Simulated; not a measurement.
## Run, NbSb

The input, for the program (plane waves, PAW):

```yaml
crystal:
  lattice:
    - [0.0, 3.674204, 0.0]
    - [3.674204, 0.0, 0.0]
    - [1.837102, 1.837102, -6.287586]
  atoms:
    - { symbol: Nb, position: [0.0, 0.0, 0.0], spin: 1, spin_axis: [-0.21175, 0.36144, 0.90803] }
    - { symbol: Nb, position: [0.75, 0.25, 0.5], spin: 1, spin_axis: [0.42067, 0.58745, -0.69134] }
    - { symbol: Sb, position: [0.5, 0.5, 0.0] }
    - { symbol: Sb, position: [0.25, 0.75, 0.5] }
  symmetry: { tolerance: 0.0003 }
kpoints:
  mp_grid: { grid: [7, 7, 7], shift: [0, 0, 0] }
  band_path:
    path:
      - [0.0, 0.0, 0.0]
      - [0.5, 0.5, 0.5]
      - [0.5, 0.5, 0.25]
      - [0.0, 0.5, 0.0]
      - [0.0, 0.0, 0.0]
      - [0.0, 0.0, -0.5]
      - [0.0, 0.45731565, -0.27134217]
      - [0.0, 0.54268435, 0.27134217]
      - [0.0, 0.0, 0.0]
      - [0.5, 0.5, 0.5]
      - [0.45731565, 0.54268435, 0.5]
    npoints: 7
magnetization:
  noncollinear: true
  spin_orbit: false
scf:
  occupations: { method: gaussian, width: 0.0314 }
  lower_state_search: "off"
  max_iter: 200
hamiltonian:
  pseudopotentials: { kind: paw }
  xc: pbe
basis:
  ecutwfc: 420
  fft_grid_basis: typed
output:
  forces: true
  stress: true
  eigenvalues: true
  bader: true
  populations: true
  elf: true
  write_potential: true
  volumetric_format: npy
  dos:
    e_range: [-12, 8]
    de: 0.05
    projected: { site_lists: { Nb: [Nb], Sb: [Sb] } }
    method: { smearing: { sigma: 0.1, scheme: gaussian } }
checkpoint:
  read: saved_state
```

Command:

```sh
dft run input.yaml --threads 2 --pin off --max-ram 5120MiB --backend cpu --events-out ev --progress --plain --runs-dir out
```

The run starts from an earlier solution of this cell. The state carries no moments; the state need not be the lowest.

Output (shortened):

```
Pseudopotentials: kind: paw
Pseudopotential: Nb, paw, valence charge 13, recommended cutoff 420 eV (normal), Nb.paw
Pseudopotential: Sb, paw, valence charge 15, recommended cutoff 420 eV (normal), Sb.paw
Functional definition: PBE
  exchange = pbe_x(kappa = kappa, mu = beta*pi^2/3)
  correlation = pbe_c(beta = beta)
Crystal: 4 atoms, lattice volume = 84.881 Å³
Basis set: ecut = 420 eV, 1673 PW (Γ), exchange–correlation on 50×50×96 points (8 copies of the dense FFT grid, shifted against one another)
Bands: 68, of which v1, the nominal top of the filled ones, is band 56 counted from 1 (55 counted from 0)
Symmetry: 16 space group operations + 16 with time reversal
Moments: of one size on atoms that these operations exchange, one fixing the others by the rotation that the starting moments gave each, and all in one plane where the starting moments lie in one or along one axis (crystal.symmetry.detect: false holds none)
k-points: 40 of 343
Initial density: read from a saved state, or passed on in memory by an earlier SCF of this step, an earlier step, the calling program or the single point that the run made first
Starting moments: Σ|m| = 2 μB on 2 of 4 sites; this step starts from the density that it was given
Functional: x = pbe(κ = 0.804, μ = 0.2195), c = pbe(β = 0.0667)
SCF iter   1: F=—  Δρ=3.87e-3  dr2=1.03e-2  dr2_m=6.29e-5  |M|=1.71e-4 ∫|m|=1.74e-3 μB mc-row=0.0e0
SCF iter   2: F=—  Δρ=2.74e-3  dr2=5.02e-3  dr2_m=3.13e-5  |M|=1.17e-4 ∫|m|=1.29e-3 μB mc-row=0.0e0
SCF iter   3: F=—  Δρ=6.27e-4  dr2=3.89e-4  dr2_m=1.55e-5  |M|=4.73e-5 ∫|m|=9.90e-4 μB mc-row=0.0e0
SCF iter   4: F=—  Δρ=1.93e-4  dr2=3.66e-5  dr2_m=7.76e-6  |M|=3.10e-5 ∫|m|=7.58e-4 μB mc-row=0.0e0
SCF iter   5: F=—  Δρ=1.72e-4  dr2=1.21e-5  dr2_m=3.87e-6  |M|=2.43e-5 ∫|m|=5.86e-4 μB mc-row=0.0e0
SCF iter   6: F=—  Δρ=7.88e-5  dr2=5.13e-7  dr2_m=1.93e-6  |M|=2.26e-5 ∫|m|=4.59e-4 μB mc-row=0.0e0
SCF iter   7: F=—  Δρ=5.57e-5  dr2=2.58e-7  dr2_m=9.67e-7  |M|=1.84e-5 ∫|m|=3.66e-4 μB mc-row=0.0e0
SCF iter   8: F=—  Δρ=3.94e-5  dr2=1.71e-8  dr2_m=4.84e-7  |M|=1.54e-5 ∫|m|=2.95e-4 μB mc-row=0.0e0
SCF iter   9: F=—  Δρ=2.79e-5  dr2=4.46e-9  dr2_m=2.42e-7  |M|=1.29e-5 ∫|m|=2.41e-4 μB mc-row=0.0e0
SCF iter  10: F=—  Δρ=1.98e-5  dr2=4.53e-10  dr2_m=1.22e-7  |M|=1.09e-5 ∫|m|=2.00e-4 μB mc-row=0.0e0
SCF iter  11: F=-22071.1636 eV  Δρ=1.41e-5  dr2=3.08e-11  dr2_m=6.13e-8  |M|=9.20e-6 ∫|m|=1.69e-4 μB mc-row=0.0e0
SCF iter  12: F=-22071.1636 eV  Δρ=1.00e-5  dr2=1.44e-11  dr2_m=3.10e-8  |M|=7.80e-6 ∫|m|=1.45e-4 μB mc-row=0.0e0
SCF iter  13: F=-22071.1636 eV  Δρ=7.16e-6  dr2=4.49e-13  dr2_m=1.57e-8  |M|=6.63e-6 ∫|m|=1.25e-4 μB mc-row=0.0e0
SCF iter  14: F=-22071.1636 eV  Δρ=5.14e-6  dr2=2.57e-13  dr2_m=8.04e-9  |M|=5.64e-6 ∫|m|=1.09e-4 μB mc-row=0.0e0
SCF iter  15: F=-22071.1636 eV  Δρ=3.71e-6  dr2=1.65e-13  dr2_m=4.15e-9  |M|=4.80e-6 ∫|m|=9.59e-5 μB mc-row=0.0e0
SCF iter  16: F=-22071.1636 eV  Δρ=5.60e-7  dr2=1.18e-14  dr2_m=7.34e-11  |M|=1.87e-6 ∫|m|=4.94e-5 μB mc-row=0.0e0
SCF iter  17: F=-22071.1636 eV  Δρ=2.93e-7  dr2=1.27e-15  dr2_m=1.98e-11  |M|=7.57e-7 ∫|m|=2.81e-5 μB mc-row=0.0e0
Magnetization: |M| = 0.0000 μB,  M = (+0.0000, +0.0000, +0.0000) μB
Absolute magnetization: 0.0000 μB (∫|m|, with the PAW one-centre terms)
  site 0: m = (+0.0000, +0.0000,  0.0000) μB, |m| = 0.0000 μB  (R = 1.07 Å)
  site 1: m = ( 0.0000,  0.0000, +0.0000) μB, |m| = 0.0000 μB  (R = 1.07 Å)
  site 2: m = ( 0.0000,  0.0000, +0.0000) μB, |m| = 0.0000 μB  (R = 1.07 Å)
  site 3: m = (+0.0000,  0.0000,  0.0000) μB, |m| = 0.0000 μB  (R = 1.07 Å)
Free energy (F): -22071.1636 eV
Harris-Foulkes:  -22071.1636 eV  (|F-HF|=1.82e-11)
Internal energy: -22071.1625 eV  (E = F + TS)
E sigma→0 (E₀):  -22071.1631 eV
Entropy (-TS):   -0.0011 eV (-0.275 meV/atom)
Fermi energy:    15.4509 eV
--- Stress (GPa, compression-positive) ---
       29.4700       0.0000       0.0000
        0.0000      29.4700       0.0000
        0.0000       0.0000     -14.4352
  P = ⅓ Tr σ = 14.8349 GPa (148.349 kbar)
--- Löwdin populations: 4 sites ---
  site symbol       q [e]
     0     Nb     13.2600
     1     Nb     13.2600
     2     Sb     14.6068
     3     Sb     14.6068
  spilling = 0.0048 (of n_electrons = 56.0000)
```

Origin: a known structure type with other elements, at an estimated volume, so it need not be a known compound.

Run time, from a saved density: 81 s on 2 threads of Intel(R) Xeon(R) Platinum 8488C (Sapphire Rapids), on a shared host, peak memory 0.86 GiB.
